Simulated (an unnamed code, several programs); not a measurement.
Zincblende YN, relaxed with PBE in the unnamed code (plane waves, PAW): space group F-43m (No. 216), cubic; a = 5.279 Å in the conventional setting, 18.39 Å³ an atom. Around Y lie 4 N at 2.29 Å; around N lie 4 Y at 2.29 Å. The cell was then scaled with its shape and fractional coordinates held. Note: simulated data, non-magnetic, for a generated structure that need not be the stable one.

```tsv
V (Å³/atom)	E (meV/atom)
17.283	25.65
18.386	0.00
18.938	5.50
19.489	21.08
```

**Question.** Pass a cubic E = c₀ + c₁u + c₂u² + c₃u³, with u = V − 18.524 Å³, through these points.

**Answer.** c₀ = 0.34, c₁ = +5.053, c₂ = 18.554, c₃ = -1.5728 (meV and Å³).

**Question.** Where is the minimum, and what bulk modulus follows?

**Answer.** dE/du = 0 at u = -0.134, so V₀ = 18.39 Å³. B = V₀ d²E/dV² = 18.39 × (2c₂ + 6c₃u) = 18.39 × 38.371 = 706 meV/Å³, and 1 meV/Å³ is 0.16022 GPa: 113 GPa. A third-order Birch-Murnaghan fit to all five points gives 18.39 Å³ and 112 GPa.

**Question.** Predict the energy and the pressure at the withheld volume, 17.835 Å³.

**Answer.** With u = -0.689: E ≈ 6.18 meV and P = −dE/dV ≈ +3.65 GPa. The run gives 6.10 meV and, from its stress, +3.62 GPa.

Timing: 5 of the runs behind this (PBE single point; inputs of 2 atoms) took 0.58 to 0.67 s of wall time each (median 0.64 s), on 2 threads of Arm Neoverse V2. Launch command: `dft run input.yaml --threads 2 --pin off --max-ram 2764MiB --backend cpu --events-out ev --progress --plain --runs-dir out`. The hosts were shared, so the times are rough. The unnamed code was a development build.
